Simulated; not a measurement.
RbH built on the CsCl prototype was relaxed with 5 functionals, cell and atoms free, the symmetry of the start kept (meshes: PBE 8×8×8, r2SCAN 6×6×6, PBEsol 6×6×6, LDA 6×6×6, HSE06 4×4×4). No spin polarisation. The prototype was imposed, so other structures may be more stable.

The HSE06 result:
```xyz
2
Lattice="3.5945 0.0000 0.0000 0.0000 3.5945 0.0000 0.0000 0.0000 3.5945" Properties=species:S:1:pos:R:3 pbc="T T T"
Rb    0.0000    0.0000    0.0000
H     1.7972    1.7972    1.7972
```

It is cubic, Pm-3m (No. 221); a = 3.594 Å in the conventional setting, 23.22 Å³ an atom. Around Rb lie 8 H at 3.11 Å; around H lie 8 Rb at 3.11 Å.

Task: Order the functionals by the relaxed volume, smallest first.
A. HSE06
B. PBE
C. PBEsol
D. LDA
E. r2SCAN

Result: D (20.14 Å³/atom), C (21.86 Å³/atom), E (22.72 Å³/atom), A (23.22 Å³/atom), B (23.70 Å³/atom).

Task: How does the cell change with r2SCAN?

Result: a = 3.568 Å; the volume differs by -2.2 % from HSE06's. Around Rb lie 8 H at 3.09 Å; around H lie 8 Rb at 3.09 Å.

Task: What lattice does LDA give?

Result: a = 3.428 Å; the volume differs by -13.3 % from HSE06's. Around Rb lie 8 H at 2.97 Å; around H lie 8 Rb at 2.97 Å.

Task: Held at the r2SCAN cell, what mean stress do LDA and PBE find, and does its sign point to their own minimum?

Result: Yes. LDA -1.80 GPa, and its relaxed volume is -11.4 % from r2SCAN's; PBE +0.63 GPa, and its relaxed volume is +4.3 % from r2SCAN's. Compression counts positive, so a positive stress asks for a larger cell.

Wall time of the runs with 2 atoms in the input: LDA single point, 1.1 s; PBE band structure, 1.4 s; PBEsol relaxation, 2.8 s; LDA relaxation, 3.1 s; PBE relaxation, 5.8 s; r2SCAN relaxation, 6.1 s; HSE06 relaxation, 22 s. They ran on 2 threads (processor not recorded). The times give a sense of scale, and aren't a controlled comparison. The program was a development build.
